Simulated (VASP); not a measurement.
VASP 6.6.1, PBEsol single-point calculation, SiO2 (distorted rutile)

INCAR

```
NBANDS = 25
ENCUT = 520
LCHARG = .TRUE.
LWAVE = .FALSE.
EDIFF = 1E-7
ISMEAR = -1
NSW = 0
LELF = .TRUE.
PREC = Accurate
GGA = PS
NELM = 120
LASPH = .TRUE.
LREAL = .FALSE.
IBRION = -1
ISIF = 2
SIGMA = 0.02
```

KPOINTS

```
KPOINTS created by Atomic Simulation Environment
0
Gamma
6 6 8
0 0 0
```

POSCAR

```
Si O
 1.0000000000000000
     4.1307999999999998    0.0361000000000000    0.1078000000000000
     0.0361000000000000    4.2137000000000002   -0.0077000000000000
     0.0687000000000000   -0.0049000000000000    2.7210000000000001
 Si  O
   2   4
Cartesian
  0.0834880700000000  4.1660579000000002  0.0053277800000000
  2.1410630499999996  2.1392186100000004  1.3453185700000001
  1.3134127400000000  1.2986959000000000  2.7252708800000001
  0.8708961900000000  3.3680376400000003  1.3490566200000000
  3.3695810899999996  0.8007290800000001  1.4296355300000001
  2.9332859699999996  2.9206192500000001  0.0863823300000000
```

VASP ran with the recommended PBE PAW datasets (32 valence electrons in the cell).

Command

```
mpirun -np 1 vasp_std
```

From OUTCAR

```
k-points           NKPTS =    148   k-points in BZ     NKDIM =    148   number of bands    NBANDS=     25

   NELECT =      32.0000    total number of electrons

   dimension x,y,z NGX =    32 NGY =   32 NGZ =   20
   dimension x,y,z NGXF=    64 NGYF=   64 NGZF=   40

  energy-cutoff  :      520.00
  volume of cell :       47.33
      direct lattice vectors                 reciprocal lattice vectors
     4.130800000  0.036100000  0.107800000     0.242261816 -0.002086712 -0.006120401
     0.036100000  4.213700000 -0.007700000    -0.002086696  0.237339874  0.000480089
     0.068700000 -0.004900000  2.721000000    -0.009603782  0.000754305  0.367755779

 k-points in reciprocal lattice and weights: KPOINTS created by Atomic Simulation Env
   0.00000000  0.00000000  0.00000000       0.003
   0.16666667 -0.00000000  0.00000000       0.007
   0.33333333 -0.00000000  0.00000000       0.007
   0.50000000  0.00000000  0.00000000       0.003
   0.00000000  0.16666667 -0.00000000       0.007
   0.16666667  0.16666667  0.00000000       0.007
   0.33333333  0.16666667  0.00000000       0.007
   0.50000000  0.16666667  0.00000000       0.007
   ...

 E-fermi :   8.4963

 k-point     1 :       0.0000    0.0000    0.0000
  band No.  band energies     occupation
      1     -14.4634      2.00000
      2     -10.9961      2.00000
      3     -10.7563      2.00000
      4     -10.2114      2.00000
      5      -2.9241      2.00000
      6       1.3177      2.00000
      7       1.6460      2.00000
      8       1.9058      2.00000
      9       2.3786      2.00000
     10       3.0117      2.00000
     11       4.5289      2.00000
     12       4.9008      2.00000
     13       5.6649      2.00000
     14       6.9996      2.00000
     15       7.1853      2.00000
     16       8.0619      2.00000
     17      13.0630      0.00000
     18      14.0708      0.00000
     19      15.6752      0.00000
     20      15.8531      0.00000
     21      18.7531      0.00000
     22      19.2643      0.00000
     23      21.9577      0.00000
     24      22.2500      0.00000
     25      23.3994      0.00000

 k-point     2 :       0.1667   -0.0000    0.0000
  band No.  band energies     occupation
      1     -14.3150      2.00000
      2     -11.4564      2.00000
      3     -10.7212      2.00000
      4     -10.0405      2.00000
      5      -2.7090      2.00000
      6       0.8320      2.00000
      7       1.5266      2.00000
      8       2.3021      2.00000
      9       2.5626      2.00000
     10       3.5331      2.00000
     11       4.3456      2.00000
     12       4.9323      2.00000
     13       5.6599      2.00000
     14       6.5485      2.00000
     15       7.0194      2.00000
     16       7.8439      2.00000
     17      13.5022      0.00000
     18      14.3201      0.00000
     19      15.7445      0.00000
     20      15.9486      0.00000
     21      19.0534      0.00000
     22      19.6695      0.00000
     23      21.2357      0.00000
     24      21.5897      0.00000
     25      23.1770      0.00000

 k-point     3 :       0.3333   -0.0000    0.0000
  band No.  band energies     occupation
      1     -13.8855      2.00000
      2     -12.3115      2.00000
      3     -10.5185      2.00000
      4     -10.0247      2.00000
      5      -2.1419      2.00000
      6      -0.2770      2.00000
      7       2.1928      2.00000
      8       2.7259      2.00000
      9       3.3323      2.00000
     10       3.8771      2.00000
     11       3.9965      2.00000
     12       5.0836      2.00000
     13       5.2802      2.00000
     14       5.5895      2.00000
     15       6.9177      2.00000
     16       7.3401      2.00000
     17      14.3987      0.00000
     18      14.9138      0.00000
     19      16.0688      0.00000
     20      16.1921      0.00000
     21      19.3306      0.00000
     22      19.8820      0.00000
     23      20.0604      0.00000
     24      21.6016      0.00000
     25      22.3266      0.00000

 k-point     4 :       0.5000    0.0000    0.0000
  band No.  band energies     occupation
      1     -13.3497      2.00000
      2     -13.0145      2.00000
      3     -10.2999      2.00000
      4     -10.1780      2.00000
      5      -1.4244      2.00000
      6      -1.1964      2.00000
      7       3.0199      2.00000
      8       3.2449      2.00000
      9       3.3179      2.00000
     10       3.6369      2.00000
     11       4.2310      2.00000
     12       4.2681      2.00000
     13       5.2698      2.00000
     14       5.4259      2.00000
     15       6.8715      2.00000
     16       7.0354      2.00000
     17      15.0201      0.00000
     18      15.1867      0.00000
     19      16.2913      0.00000
     20      16.4123      0.00000
     21      18.9072      0.00000
     22      19.1012      0.00000
     23      20.8076      0.00000
     24      21.2231      0.00000
     25      22.4734      0.00000

 k-point     5 :       0.0000    0.1667   -0.0000
  band No.  band energies     occupation
      1     -14.3254      2.00000
      2     -11.4697      2.00000
      3     -10.7375      2.00000
      4      -9.9832      2.00000
      5      -2.7134      2.00000
      6       0.8686      2.00000
      7       1.6385      2.00000
      8       2.2369      2.00000
      9       2.4177      2.00000
     10       3.5509      2.00000
     11       4.4336      2.00000
     12       4.8190      2.00000
     13       5.7014      2.00000
     14       6.4540      2.00000
     15       7.0825      2.00000
     16       7.8479      2.00000
     17      13.5242      0.00000
     18      14.3214      0.00000
     19      15.7719      0.00000
     20      16.0075      0.00000
     21      19.1296      0.00000
     22      19.4762      0.00000
     23      21.3511      0.00000
     24      21.5879      0.00000
     25      23.1587      0.00000

 k-point     6 :       0.1667    0.1667    0.0000
  band No.  band energies     occupation
      1     -14.1906      2.00000
      2     -11.5503      2.00000
      3     -10.9571      2.00000
      4      -9.9540      2.00000
      5      -2.4914      2.00000
      6       0.7305      2.00000
      7       1.5698      2.00000
      8       2.4690      2.00000
      9       2.6317      2.00000
     10       3.7729      2.00000
     11       4.4043      2.00000
     12       4.7351      2.00000
     13       5.6662      2.00000
     14       6.0988      2.00000
     15       6.9284      2.00000
     16       7.6458      2.00000
     17      13.8494      0.00000
     18      14.5196      0.00000
     19      15.7421      0.00000
     20      16.2671      0.00000
     21      19.2705      0.00000
     22      19.8747      0.00000
     23      20.7167      0.00000
     24      21.4493      0.00000
     25      23.1953      0.00000

 k-point     7 :       0.3333    0.1667    0.0000
  band No.  band energies     occupation
      1     -13.7843      2.00000
      2     -12.2260      2.00000
      3     -10.7986      2.00000
      4     -10.1011      2.00000
      5      -1.8899      2.00000
      6      -0.0314      2.00000
      7       2.0887      2.00000
      8       2.7866      2.00000
      9       3.4435      2.00000
     10       3.8302      2.00000
     11       4.0679      2.00000
     12       4.9163      2.00000
     13       5.1725      2.00000
     14       5.5498      2.00000
     15       6.7415      2.00000
     16       7.1539      2.00000
     17      14.4685      0.00000
     18      15.0000      0.00000
     19      16.1188      0.00000
     20      16.5688      0.00000
     21      19.2407      0.00000
     22      20.2045      0.00000
     23      20.3393      0.00000
     24      21.4987      0.00000
     25      22.4656      0.00000

 k-point     8 :       0.5000    0.1667    0.0000
  band No.  band energies     occupation
      1     -13.2597      2.00000
      2     -12.9148      2.00000
      3     -10.4965      2.00000
      4     -10.3609      2.00000
      5      -1.1438      2.00000
      6      -0.8930      2.00000
      7       2.9944      2.00000
      8       3.0921      2.00000
      9       3.1670      2.00000
     10       3.6412      2.00000
     11       4.3614      2.00000
     12       4.4464      2.00000
     13       5.1616      2.00000
     14       5.3201      2.00000
     15       6.6781      2.00000
     16       6.8398      2.00000
     17      14.9522      0.00000
     18      15.0971      0.00000
     19      16.5583      0.00000
     20      16.6419      0.00000
     21      19.2341      0.00000
     22      19.4721      0.00000
     23      21.0346      0.00000
     24      21.4545      0.00000
     25      22.2417      0.00000

 ...

  Total        1.4997496     -0.1630758     -1.2985567     -1.5377803     -0.0197553     -3.8388879
  in kB       50.7719196     -5.5207041    -43.9608157    -52.0593965     -0.6687885   -129.9601673
  external PRESSURE =       0.4301333 kB  Pullay stress =       0.0000000 kB

 POSITION                                       TOTAL-FORCE (eV/Angst)
 -----------------------------------------------------------------------------------
      0.08349      4.16606      0.00533        -0.972481      1.354864     -0.557056
      2.14106      2.13922      1.34532        -0.348339     -1.948055      1.377140
      1.31341      1.29870      2.72527         0.758229      0.213008     -0.193641
      0.87090      3.36804      1.34906         0.722044     -0.005647      0.351682
      3.36958      0.80073      1.42964        -0.210738      0.126676      0.353238
      2.93329      2.92062      0.08638         0.051285      0.259155     -1.331364
 -----------------------------------------------------------------------------------
    total drift:                               -0.000317     -0.000090     -0.000186

  FREE ENERGIE OF THE ION-ELECTRON SYSTEM (eV)
  ---------------------------------------------------
  free  energy   TOTEN  =       -48.6978406359 eV

  energy  without entropy=      -48.6978406359  energy(sigma->0) =      -48.69784064
```

```yaml
gap_between_bands_v_and_c_on_the_k_mesh: 5.00 eV
least_direct_gap_on_the_k_mesh: 5.00 eV
pressure: 0.0 GPa
largest_force: 2.41 eV/Å
```

Band v is the last that the valence electrons fill when counted band by band, and c is the next.

The run took about 88 s on one core of a shared host (Intel Xeon Platinum 8488C) and held 0.25 GiB at most.
